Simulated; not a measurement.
Theory: DFT PBE, scalar-relativistic, plane waves, PAW. All cells share a 420 eV cutoff and Γ-centred k meshes spaced at most about 0.3 Å⁻¹ (about 0.25 or finer for metals, 2π included). No spin polarisation.

Temperature and zero-point effects are left out.

Two forms of Hf4Te were relaxed alike.

A. Space group P-3m1 (No. 164), trigonal, a = 3.416 Å, c = 11.550 Å. Hf on its first site is surrounded by 3 Te at 2.95 Å, 3 Hf at 3.06 Å and 6 Hf at 3.42 Å; Hf on its second site has 6 Hf at 3.06–3.18 Å and 6 Hf at 3.42 Å; Te is surrounded by 6 Hf at 2.95 Å and 6 Te at 3.42 Å.

B. Space group P4/nmm (No. 129), tetragonal, a = 3.760 Å, c = 17.166 Å. Hf on its first site is surrounded by 9 Hf at 3.04–3.18 Å, 1 Te at 3.09 Å and 4 Hf at 3.76 Å; Hf on its second site has 10 Hf at 3.04–3.28 Å and 4 Hf at 3.76 Å; Hf on its third site is surrounded by 4 Te at 2.98 Å, 5 Hf at 3.18–3.22 Å and 4 Hf at 3.76 Å; Hf on its fourth site has 10 Hf at 3.06–3.28 Å and 4 Hf at 3.76 Å; around Te lie 5 Hf at 2.98–3.09 Å.

Problem. Which is lower in energy, and by how much?

Solution. B is lower, by 113 meV/atom. A has space group P-3m1 (No. 164), 23.3 Å³/atom and no gap on its mesh; B has space group P4/nmm (No. 129), 24.3 Å³/atom and no gap. Counting Hf atoms around Te (those within 1.25 times the shortest such distance or 1.15 times the sum of covalent radii, 1.27 where that leaves under three), A has Te 6 and B has Te 5. Both come from invented guesses.

These runs have no spin–orbit coupling, which can matter for Hf and Te. Cells relaxed within their symmetry can be saddle points.
